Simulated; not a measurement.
# NaSbSe2: the cell at several levels of theory

An exercise on one series of results from a longer session: the logs are not shown, and one member is left open.

Code: an electronic-structure code. PAW datasets, plane waves, zero pressure. (Calculated; spin-unpolarised; the phase may be known or hypothetical.)

## The system as given

Space group P4/mmm (No. 123), tetragonal; conventional cell a = 3.979 Å, c = 5.627 Å, 22.28 Å³ an atom. Near Na stand 6 Se at 2.81 Å; near Se stand 2 Na at 2.81 Å and 4 Sb at 2.81 Å; near Sb stand 6 Se at 2.81 Å; near Se stand 2 Sb at 2.81 Å and 4 Na at 2.81 Å.

Coordinates:

```cif
data_structure
_symmetry_space_group_name_H-M 'P4/mmm'
_symmetry_Int_Tables_number 123
_cell_length_a 3.9791
_cell_length_b 3.9791
_cell_length_c 5.6273
_cell_angle_alpha 90.000
_cell_angle_beta 90.000
_cell_angle_gamma 90.000
_cell_volume 89.10
loop_
_atom_site_label
_atom_site_type_symbol
_atom_site_symmetry_multiplicity
_atom_site_Wyckoff_symbol
_atom_site_fract_x
_atom_site_fract_y
_atom_site_fract_z
_atom_site_occupancy
Na1 Na 1 a 0.00000 0.00000 0.00000 1
Se1 Se 1 b 0.00000 0.00000 0.50000 1
Sb1 Sb 1 d 0.50000 0.50000 0.50000 1
Se2 Se 1 c 0.50000 0.50000 0.00000 1
```

Set-up of the first run:

input.yaml

```yaml
crystal:
  lattice:
    - [3.9791331025, 0.0, 0.0]
    - [0.0, 3.9791331025, 0.0]
    - [0.0, 0.0, 5.627344]
  atoms:
    - { symbol: Na, position: [0.0, 0.0, 0.0] }
    - { symbol: Se, position: [0.0, 0.0, 0.5] }
    - { symbol: Sb, position: [0.5, 0.5, 0.5] }
    - { symbol: Se, position: [0.5, 0.5, 0.0] }
kpoints:
  mp_grid: { grid: [6, 6, 4] }
hamiltonian:
  xc: pbe
scf:
  occupations: { method: fermi_dirac, width: 0.02 }
relax:
  f_tol: 0.005
  cell: {}
output:
  write_density: true
  write_potential: true
  elf: true
  volumetric_format: npy
```

Command:

```console
$ dft run input.yaml --threads 2 --pin off --max-ram 2211MiB --backend cpu --events-out ev --progress --plain --runs-dir out
```

Among the steps run: Relaxation with PBE; r2SCAN: cell and atoms; PBEsol: cell and atoms; Relaxation with LDA; HSE06: cell and atoms.

One of the session's tables, all rows but one given; the rest of the session is left out.

```
 level  a (Å)  c (Å)  volume (Å³/atom)
   PBE  4.184  5.706            24.978
r2SCAN  4.150  5.658            24.365
PBEsol  4.117  5.627            23.848
   LDA      ?      ?                 ?
 HSE06  4.142  5.637            24.175
```

Estimate the missing values for LDA.

**Answer.** a (Å): 4.074; c (Å): 5.577; volume (Å³/atom): 23.143. In the column «a (Å)» it is the lowest.

In words: The first relaxation changed the volume by +12.1 % from the start. LDA gives the smallest cell and PBE the largest; they differ by 7.9 % in volume, a mean of 2.6 % in length. The meshes differ: PBE 6×6×4, r2SCAN 6×6×4, PBEsol 6×6×4, LDA 6×6×4, HSE06 4×4×4.

Wall times with 4 atoms in the input: LDA relaxation, 11 s; PBEsol relaxation, 12 s; PBE relaxation, 14 s; r2SCAN relaxation, 32 s; HSE06 relaxation, 2.3 min. They ran on 2 threads of Arm Neoverse V2. This isn't a like-for-like benchmark. The hosts were shared, and the program was a development build.
